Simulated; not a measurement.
input.yaml

```yaml
crystal:
  lattice:
    - [4.327089118, 0.0, 0.0]
    - [-2.163544559, 3.7473691006, 0.0]
    - [0.0, 0.0, 2.658137726]
  atoms:
    - { symbol: Rh, position: [1.0, 1.0, 0.0], spin: 1.176 }
    - { symbol: Rh, position: [0.3333333333, 0.6666666667, 0.5], spin: 0.873 }
    - { symbol: Rh, position: [0.6666666667, 0.3333333333, 0.5], spin: 0.873 }
hamiltonian:
  xc: r2scan
  pseudopotentials:
    kind: paw
    paw:
      Rh: "pseudopotentials/Rh.paw"
basis:
  ecutwfc: 500
  fft_grid_basis: typed
kpoints:
  mp_grid: { grid: [11, 11, 16], shift: [0, 0, 0] }
magnetization:
  spin_polarized: true
scf:
  occupations: { method: fermi_dirac, width: 0.05 }
```

Terminal output

```
Engine: dft, aarch64-unknown-linux-gnu
Pseudopotentials: kind: paw
Pseudopotential: Rh, paw, valence charge 17, recommended cutoff 500 eV (meta_gga) 
Functional definition: r2SCAN
  parameter k0 = 0.174
  parameter k1 = 0.065
  parameter a1 = 4.9479
  exchange = r2scan_x(k0 = k0, k1 = k1, a1 = a1)
  correlation = r2scan_c
Crystal: 3 atoms, lattice volume = 43.102 Å³
Basis set: ecut = 500 eV, 1095 PW (Γ), exchange–correlation on 128×128×80 points (64 copies of the dense FFT grid, shifted against one another)
Bands: 33, of which v1, the nominal top of the filled ones, is band 26 counted from 1 (25 counted from 0)
Symmetry: 24 space group operations
Space group: P6/mmm (ITA 191), of the structure as read, at distance tolerance 3.5e-5 Å
Magnetic group: BNS 191.233 (UNI 1463), of the structure as read, at distance tolerance 3.5e-5 Å
k-points: 144 of 1936
Non-local potential: Rh, projectors of the file, l = 0: 3, l = 1: 2, l = 2: 2, l = 3: 1
PAW form: soft (Blöchl's): semilocal exchange-correlation on the pseudo side does not see the compensation charge
PAW frozen core: Rh, regenerated for the run's functional (the file was generated under x = pbe(κ = 0.804, μ = 0.2195149727645171), c = pbe(β = 0.06672455060314922))
PAW one-centre angular grid: Rh, 590 points (default); XC on 160 Gauss nodes
Initial density: superposition of atomic densities (chi_scale 0.1, normalization cell)
Starting moments: Σ|m| = 2.922 μB on 3 of 3 sites
Initial wavefunctions: pseudopotential atomic-orbital guess
Functional: x = r2scan, c = r2scan; τ floored in thin density (d = 2e-4 eV/Å³)
SCF iter   1: F=—  HF=-19246.490552 eV  |F-HF|=—  |Δ(HF+E_count)|=         —  Δρ=4.87e-2 (↑4.54e-2 ↓4.87e-2)  dr2=3.43e0  dr2_τ=2.48e-2  dr2_m=5.49e-2  M=2.389 μB ∫|m|=2.407 μB  β_m=1.00  ethr=3.10e-3  ⟨swp⟩=5.3  Hψ=33971  notcnv=0  defer=3
Mixer restart at iter 1: flushing history
SCF iter   2: F=—  HF=-19245.423284 eV  |F-HF|=—  |Δ(HF+E_count)|=    1.07e0  Δρ=3.02e-2 (↑2.61e-2 ↓3.02e-2)  dr2=1.29e0  dr2_τ=1.31e-2  dr2_m=6.96e-3  M=2.332 μB ∫|m|=2.439 μB  β_m=0.88  ethr=3.10e-3  ⟨swp⟩=2.4  Hψ=15485  notcnv=0  defer=325  κ⁻¹=1.0e0(r=1)
SCF iter   3: F=—  HF=-19245.102586 eV  |F-HF|=—  |Δ(HF+E_count)|=   3.21e-1  Δρ=8.44e-3 (↑8.44e-3 ↓8.26e-3)  dr2=6.44e-2  dr2_τ=1.25e-3  dr2_m=3.96e-3  M=2.342 μB ∫|m|=2.530 μB  β_m=1.00  ethr=2.53e-3  ⟨swp⟩=2.2  Hψ=15308  notcnv=0  defer=325  κ⁻¹=3.9e-2(r=2)
SCF iter   4: F=—  HF=-19245.146386 eV  |F-HF|=—  |Δ(HF+E_count)|=         —  Δρ=5.91e-3 (↑5.91e-3 ↓5.24e-3)  dr2=1.47e-2  dr2_τ=9.67e-4  dr2_m=2.71e-3  M=2.475 μB ∫|m|=2.630 μB  β_m=1.00  ethr=1.26e-4  ⟨swp⟩=2.4  Hψ=17380  notcnv=0  defer=319
Mixer restart at iter 4: flushing history
SCF iter   5: F=—  HF=-19245.150076 eV  |F-HF|=—  |Δ(HF+E_count)|=   3.69e-3  Δρ=4.02e-3 (↑4.02e-3 ↓3.80e-3)  dr2=7.58e-3  dr2_τ=4.28e-4  dr2_m=1.29e-3  M=2.551 μB ∫|m|=2.701 μB  β_m=1.00  ethr=2.88e-5  ⟨swp⟩=1.0  Hψ=9708  notcnv=0  defer=317  κ⁻¹=1.0e0(r=1)
SCF iter   6: F=—  HF=-19245.153421 eV  |F-HF|=—  |Δ(HF+E_count)|=   3.35e-3  Δρ=1.81e-3 (↑1.64e-3 ↓1.81e-3)  dr2=1.31e-3  dr2_τ=1.05e-4  dr2_m=5.66e-4  M=2.687 μB ∫|m|=2.847 μB  β_m=1.00  ethr=1.49e-5  ⟨swp⟩=2.5  Hψ=18664  notcnv=0  defer=317  κ⁻¹=2.6e-1(r=2)
SCF iter   7: F=—  HF=-19245.153636 eV  |F-HF|=—  |Δ(HF+E_count)|=   2.14e-4  Δρ=1.20e-3 (↑8.94e-4 ↓1.20e-3)  dr2=1.70e-4  dr2_τ=2.00e-5  dr2_m=2.67e-4  M=2.750 μB ∫|m|=2.919 μB  β_m=1.00  ethr=2.57e-6  ⟨swp⟩=2.4  Hψ=17394  notcnv=0  defer=315  κ⁻¹=1.8e-2(r=3)
SCF iter   8: F=—  HF=-19245.153446 eV  |F-HF|=—  |Δ(HF+E_count)|=   1.90e-4  Δρ=5.92e-4 (↑5.91e-4 ↓5.92e-4)  dr2=9.03e-5  dr2_τ=3.55e-6  dr2_m=2.25e-5  M=2.785 μB ∫|m|=2.964 μB  β_m=1.00  ethr=3.33e-7  ⟨swp⟩=2.0  Hψ=17000  notcnv=0  defer=311  κ⁻¹=5.9e-3(r=4)
SCF iter   9: F=—  HF=-19245.153403 eV  |F-HF|=—  |Δ(HF+E_count)|=   4.26e-5  Δρ=3.29e-4 (↑3.29e-4 ↓2.99e-4)  dr2=2.26e-5  dr2_τ=1.57e-6  dr2_m=9.10e-6  M=2.785 μB ∫|m|=2.965 μB  β_m=1.00  ethr=1.77e-7  ⟨swp⟩=2.0  Hψ=16965  notcnv=0  defer=311  κ⁻¹=1.5e-3(r=5)
SCF iter  10: F=—  HF=-19245.153509 eV  |F-HF|=—  |Δ(HF+E_count)|=   1.05e-4  Δρ=2.31e-4 (↑2.31e-4 ↓2.03e-4)  dr2=8.09e-6  dr2_τ=1.22e-6  dr2_m=1.04e-5  M=2.771 μB ∫|m|=2.951 μB  β_m=1.00  ethr=4.42e-8  ⟨swp⟩=2.0  Hψ=16839  notcnv=0  defer=310  κ⁻¹=4.0e-4(r=6)
SCF iter  11: F=—  HF=-19245.153601 eV  |F-HF|=—  |Δ(HF+E_count)|=   9.25e-5  Δρ=7.82e-5 (↑7.82e-5 ↓5.83e-5)  dr2=7.86e-7  dr2_τ=1.39e-7  dr2_m=1.51e-6  M=2.746 μB ∫|m|=2.925 μB  β_m=1.00  ethr=1.59e-8  ⟨swp⟩=2.0  Hψ=16950  notcnv=0  defer=309  κ⁻¹=4.1e-5(r=7)
SCF iter  12: F=—  HF=-19245.153609 eV  |F-HF|=—  |Δ(HF+E_count)|=   8.22e-6  Δρ=2.20e-5 (↑1.99e-5 ↓2.20e-5)  dr2=9.90e-8  dr2_τ=1.83e-8  dr2_m=1.11e-7  M=2.737 μB ∫|m|=2.915 μB  β_m=1.00  ethr=1.54e-9  ⟨swp⟩=2.1  Hψ=17210  notcnv=0  defer=309  κ⁻¹=1.0e-5(r=8)
SCF iter  13: F=—  HF=-19245.153611 eV  |F-HF|=—  |Δ(HF+E_count)|=   1.40e-6  Δρ=1.73e-5 (↑1.37e-5 ↓1.73e-5)  dr2=3.47e-8  dr2_τ=8.47e-9  dr2_m=7.98e-8  M=2.737 μB ∫|m|=2.915 μB  β_m=1.00  ethr=1.94e-10  ⟨swp⟩=2.0  Hψ=16805  notcnv=0  defer=309  κ⁻¹=5.4e-6(r=8)
SCF iter  14: F=—  HF=-19245.153611 eV  |F-HF|=—  |Δ(HF+E_count)|=   6.55e-7  Δρ=9.52e-6 (↑5.31e-6 ↓9.52e-6)  dr2=2.42e-8  dr2_τ=2.02e-9  dr2_m=1.40e-8  M=2.739 μB ∫|m|=2.917 μB  β_m=1.00  ethr=6.80e-11  ⟨swp⟩=2.0  Hψ=16938  notcnv=0  defer=309  κ⁻¹=9.7e-6(r=8)
SCF iter  15: F=—  HF=-19245.153612 eV  |F-HF|=—  |Δ(HF+E_count)|=   4.26e-7  Δρ=6.04e-6 (↑3.12e-6 ↓6.04e-6)  dr2=8.79e-9  dr2_τ=7.03e-10  dr2_m=5.84e-9  M=2.740 μB ∫|m|=2.919 μB  β_m=1.00  ethr=4.75e-11  ⟨swp⟩=2.0  Hψ=17025  notcnv=0  defer=309  κ⁻¹=6.9e-6(r=8)
SCF iter  16: F=—  HF=-19245.153612 eV  |F-HF|=—  |Δ(HF+E_count)|=   1.73e-7  Δρ=1.65e-6 (↑1.41e-6 ↓1.65e-6)  dr2=6.30e-10  dr2_τ=6.74e-11  dr2_m=3.38e-10  M=2.741 μB ∫|m|=2.920 μB  β_m=1.00  ethr=1.72e-11  ⟨swp⟩=2.3  Hψ=18026  notcnv=0  defer=309  κ⁻¹=3.4e-6(r=8)
SCF iter  17: F=-19245.153612 eV  HF=-19245.153612 eV  |F-HF|=1.04e-9  |Δ(HF+E_count)|=   2.60e-9  Δρ=1.90e-6 (↑1.46e-6 ↓1.90e-6)  dr2=1.18e-9  dr2_τ=9.34e-11  dr2_m=7.84e-10  M=2.741 μB ∫|m|=2.920 μB  ethr=1.24e-12  ⟨swp⟩=1.0  Hψ=27569  notcnv=0
SCF 1 converged in 17 iterations: F = -19245.153612 eV  dr2 = 1.18e-9
this state was not tested for a lower state beside it, because the mixer in use, unlike msr1, does not test its closes by its own steps (another_mixer; see scf.mixing.algorithm and scf.lower_state_search)
SCF converged after 17 iterations
Magnetization: 2.7414 μB (26.8707 up, 24.1293 down)
Absolute magnetization: 2.9200 μB (∫|ρ↑−ρ↓|, with the PAW one-centre terms)
Spin contamination: 0.0316 ħ² per cell (⟨S²⟩ above its minimum at these occupations)
Per-site moments (μB) at R_I (Å): [(1.1368449889673025, 1.0964818119750002), (0.8182894169254663, 1.0305265026687402), (0.8182894169254661, 1.0305265026687402)]
Free energy (F): -19245.153612 eV
Harris-Foulkes:  -19245.153612 eV  (|F-HF|=1.04e-9)
Internal energy: -19245.115020 eV  (E = F + TS)
E sigma→0 (E₀):  -19245.134316 eV
Entropy (-TS):   -0.038592 eV (-12.864 meV/atom)
Fermi energy:    21.025529 eV
--- Per-component energies (eV) ---
  E_band       = -359.193930
  E_kinetic    = 1718.105231
  E_local      = -4885.707771  (includes V_loc(G=0)·N_el)
  E_nonlocal   = 1069.366759
  E_hartree    = 1721.160652
  E_xc         = -649.145385
  E_vxc        = -940.596423  (∫ρ·V_xc dr)
  E_paw        = -10814.227572  (= ΣΔE_a)
  E_vpaw       = -826.437699  (= ΣTr[D̂ρ^β])
  E_aug_tail   = 0.001995  (compensation charges beyond the density's cutoff)
  E_vtau       = 63.752252  (kinetic-family band-sum trace: ∫τ·v_τ [+ j·A + Jᵃ·Aᵃ] dr)
  E_ewald      = -7403.559051
  E_core_change = -1.109878  (= ΣΔE_core)
  E_smearing   = -0.038592  (= −TS)
  E_closure    = 0.000000  (closes the sum)
  Σ components = -19245.153612   (vs F -19245.153612, Δ=0.00e0)
```

Run time: a run of the calculation behind this (3 atoms in its input) took 25 s of wall time on 2 threads of Intel Xeon 6975P-C (Granite Rapids), with a peak memory of 0.7 GiB. Command: `dft run input.yaml --threads 2 --pin off --max-ram 6144MiB --backend cpu --events-out ev --progress --plain --runs-dir out`. The host was shared with other jobs. The program was a development build.
